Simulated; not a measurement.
Theory: DFT PBE, scalar-relativistic, plane waves, PAW. All cells share a 420 eV cutoff and Γ-centred k meshes spaced about 0.3 Å⁻¹ or finer (0.25 for metals, 2π included). No spin polarisation.

These are static total energies at zero pressure.

Two forms of LuPbSe3Br were relaxed alike.

A. Space group Amm2 (No. 38), orthorhombic, a = 5.281 Å, b = 5.579 Å, c = 13.101 Å. Lu has 2 Br at 2.79 Å and 4 Se at 2.80–2.84 Å; Pb has 1 Se at 2.79 Å and 4 Se at 3.14 Å; around Se on a site of symmetry m lie 1 Se at 2.40 Å, 1 Lu at 2.80 Å, 1 Se at 2.88 Å and 2 Pb at 3.14 Å; Se on a site of symmetry mm2 is surrounded by 1 Pb at 2.79 Å and 2 Lu at 2.84 Å; Br has 2 Lu at 2.79 Å.

B. Space group P2 (No. 3), monoclinic, a = 4.142 Å, b = 8.695 Å, c = 5.182 Å, β = 95.1°. Lu is surrounded by 2 Br at 2.64 Å, 2 Se at 2.71 Å and 2 Se at 3.15 Å; Pb is surrounded by 4 Se at 3.01–3.16 Å, 2 Se at 3.37 Å and 2 Se at 3.64 Å; Se on its first site has 2 Lu at 2.71 Å and 2 Pb at 3.16 Å; Se on its second site has 2 Se at 2.79 Å, 2 Pb at 3.37 Å, 2 Br at 3.57 Å and 2 Pb at 3.64 Å; Br is surrounded by 2 Lu at 2.64 Å; 1 more site not described.

Problem. Which is lower in energy, and by how much?

Solution. A is lower, by 105 meV/atom. A has space group Amm2 (No. 38), 32.2 Å³/atom and a gap of 0.13 eV on its mesh; B has space group P2 (No. 3), 31.0 Å³/atom and no gap. Counting Br or Se atoms around Lu and Pb (for each partner element, those within 1.25 times its shortest distance or 1.15 times the sum of covalent radii, where it is the nearest in units of that sum or under 1.3; a plus sign parts groups by distance over the sum of covalent radii), A has Lu 6, Pb 5 and B has Lu 4+2, Pb 8. A holds Se–Se pairs (shortest 2.40 Å); in B the shortest Se–Se distance is 2.79 Å, near bonding range too. The lower one is the more open, so pressure narrows the difference. Both come from trial cells of a structure search.

These runs have no spin–orbit coupling, which can matter for Pb. Kohn–Sham gaps at this level usually fall short of measured ones. The missing spin–orbit coupling can work the other way here. The zero gap of P2 may come from the functional, which often closes small gaps, or the cell may be a true semimetal. Small gaps are read on the mesh alone, and bands can cross between its points. Cells relaxed within their symmetry can be saddle points.

Run times: two of the runs behind this (PBE cell relaxation; inputs of 6 atoms) needed 15 min of wall time each, on one thread of Arm Neoverse V1. Launch command: `dft run input.yaml --threads 1 --pin off --max-ram 2560MiB --backend cpu --events-out ev --progress --plain --runs-dir out`. The hosts were shared with other jobs. The program was a development build.
